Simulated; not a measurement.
**ScBi (zincblende): a single-point run**

Aim: a sound single-point run of ScBi (zincblende). The structure is shown as the input types it.

Method: DFT PBE, scalar-relativistic, plane waves, PAW.

## (1) Starting point

The structure is cubic, space group F-43m (No. 216). Conventional cell: a = 6.739 Å, b = 6.739 Å, c = 6.739 Å, α = 90.00°, β = 90.00°, γ = 90.00°. Sc (site symmetry -43m) has 4 Bi at 2.92 Å in its first shell of neighbours. Around Bi (site symmetry -43m) lie 4 Sc at 2.92 Å.

Structure file:

```cif
data_structure
_symmetry_space_group_name_H-M 'F-43m'
_symmetry_Int_Tables_number 216
_cell_length_a 6.7389
_cell_length_b 6.7389
_cell_length_c 6.7389
_cell_angle_alpha 90.000
_cell_angle_beta 90.000
_cell_angle_gamma 90.000
_cell_volume 306.04
loop_
_atom_site_label
_atom_site_type_symbol
_atom_site_symmetry_multiplicity
_atom_site_Wyckoff_symbol
_atom_site_fract_x
_atom_site_fract_y
_atom_site_fract_z
_atom_site_occupancy
Sc1 Sc 4 a 0.00000 0.00000 0.00000 1
Bi1 Bi 4 d 0.25000 0.25000 0.75000 1
```

## (2) The calculation

File input.yaml:

```yaml
crystal:
  lattice:
    - [0.0, 3.3694641083, 3.3694641083]
    - [3.3694641083, 0.0, 3.3694641083]
    - [3.3694641083, 3.3694641083, 0.0]
  atoms:
    - { symbol: Sc, position: [0.0, 0.0, 0.0] }
    - { symbol: Bi, position: [0.25, 0.25, 0.25] }
basis:
  ecutwfc: 420
  ecutrho_ratio: 4
kpoints:
  mp_grid: { grid: [10, 10, 10] }
hamiltonian:
  xc: pbe
scf:
  occupations: { method: fixed }
  max_iter: 100
output:
  forces: true
  stress: true
```

Started as:

```
dft run input.yaml --threads 2 --pin off --max-ram 2662MiB --backend cpu --events-out ev --progress --plain --runs-dir out
```

**Question.** How will this run end, and is anything wrong with its input?

This run ends as converged. That alone doesn't make the input a sound one.

Fixed occupations are right only where a gap separates filled from empty bands at every k-point. This system has one (1.35 eV on the mesh), so they are sound here.

The occupations need no remedy; a run with other occupations serves as a check.

Run times: of two timed runs behind this (inputs of 2 atoms), the shorter needed 2.7 s of wall time and the longer 3 s, on 2 threads of Arm Neoverse V2. Among them: PBE single point, 3 s. The hosts were shared, and the program was a development build.
